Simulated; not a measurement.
## A series in volume per atom on LaPb₃

Results calculated with an electronic-structure code, not measured. Plane-wave density functional theory, PAW datasets, Gaussian smearing 0.05 eV: one cell with all forces under 0.002 eV/angstrom; stress (xx yy zz yz xz xy) and pressure positive in compression; spin moments; energy counted from the lowest of this functional's runs near zero pressure.

Cell of the first row (space group Pm-3m, No. 221):
```
CELL_PARAMETERS angstrom
4.90600 0.00000 0.00000
0.00000 4.90600 0.00000
0.00000 0.00000 4.90600
ATOMIC_POSITIONS crystal
La 0.00000 0.00000 0.00000
Pb 0.00000 0.50000 0.50000
Pb 0.50000 0.50000 0.00000
Pb 0.50000 0.00000 0.50000
```

Settings of every row: functional BLYP; exact exchange fraction 0; fraction rule fixed; exchange screening 0 Å⁻¹; dispersion none; spin treatment none; moment partition spheres; spin axis none; wave cutoff 420 eV; k mesh 6x6x6; SCF start atoms; lower state search light; symmetry use detected.

Atom first moment, atom hubbard u: 0 on all atoms.

Limits: no spin-orbit coupling, which matters for these elements.

| row | volume per atom (Å³) | energy above zero pressure cell (meV per atom) | pressure (GPa) |
| --- | --- | --- | --- |
| 1 | 29.52 | 62.35 | 6.12 |
| 2 | 30.724 | 25.99 | 3.67 |
| 3 | 31.879 | ? | ? |
| 4 | 32.543 | 1.57 | 0.83 |
| 5 | 33.207 | 0 | 0 |
| 6 | 33.871 | 1.65 | -0.73 |
| 7 | 34.535 | 6.15 | -1.39 |

Question: what energy above zero pressure cell and pressure should row 3 give?

Worked fit of energy above zero pressure cell. Take u = (V_r/V)^(2/3) − 1 with V_r = 32.875 Å³ an atom, which is twice the finite (Eulerian) strain; such expansions in the strain, on which the Birch-Murnaghan equation of state is built, carry the rest volume and the bulk modulus. The shown rows have u = 0.0744, 0.04615, 0.00679, -0.00668, -0.0197, -0.03231. Least squares give energy above zero pressure cell = 0.36 + 116.5 × u + 9301.2 × u² + 4463 × u³ meV per atom; a parabola predicts inner rows, each left out in turn, worse (root mean square 0.25 against 0.033 meV per atom). The rows lie off it by 0.00, 0.00, -0.01, 0.00, 0.01, -0.01. Its lowest point lies at u = -0.0063, or V = 33.19 Å³ an atom, and the curvature there gives the bulk modulus at fixed shape and fractions, B = (4/9)(1 + u)² E″(u)/V = 39.1 GPa. The withheld row has u = 0.02072, so the fit gives 0.36 + 116.5 × (0.02072) + 9301.2 × (0.02072)² + 4463 × (0.02072)³ = 6.81 meV per atom.

The calculation gave 6.78 meV per atom. The fit lies 0.03 meV per atom (0.048 % of the column's range) above it; its largest miss of a shown row is 0.01 meV per atom.

Worked fit of pressure. Take u = (V_r/V)^(2/3) − 1 with V_r = 32.875 Å³ an atom, which is twice the finite (Eulerian) strain; such expansions in the strain, on which the Birch-Murnaghan equation of state is built, carry the rest volume and the bulk modulus. The shown rows have u = 0.0744, 0.04615, 0.00679, -0.00668, -0.0197, -0.03231. Least squares give pressure = 0.404 + 61.48 × u + 191.8 × u² + 194 × u³ GPa; a parabola predicts inner rows, each left out in turn, worse (root mean square 0.011 against 0.0059 GPa). All shown rows lie on it to the printed digit. The pressure vanishes at u = -0.0067, or V = 33.21 Å³ an atom, and there the bulk modulus at fixed shape and fractions is B = −V dP/dV = (2/3)(1 + u) dP/du = 39 GPa. The withheld row has u = 0.02072, so the fit gives 0.404 + 61.48 × (0.02072) + 191.8 × (0.02072)² + 194 × (0.02072)³ = 1.76 GPa.

The calculation gave 1.76 GPa. The fit meets it to the printed digit.

Time and hardware: 7 timed runs behind this (BLYP single point; inputs of 4 atoms) needed 1.7 to 2 s of wall time each (median 1.8 s), on 4 threads of Arm Neoverse V1. Launch command: `dft run input.yaml --threads 4 --pin off --max-ram 6144MiB --backend cpu --events-out ev --progress --plain --runs-dir out`. The hosts were shared with other jobs. The program was a development build.
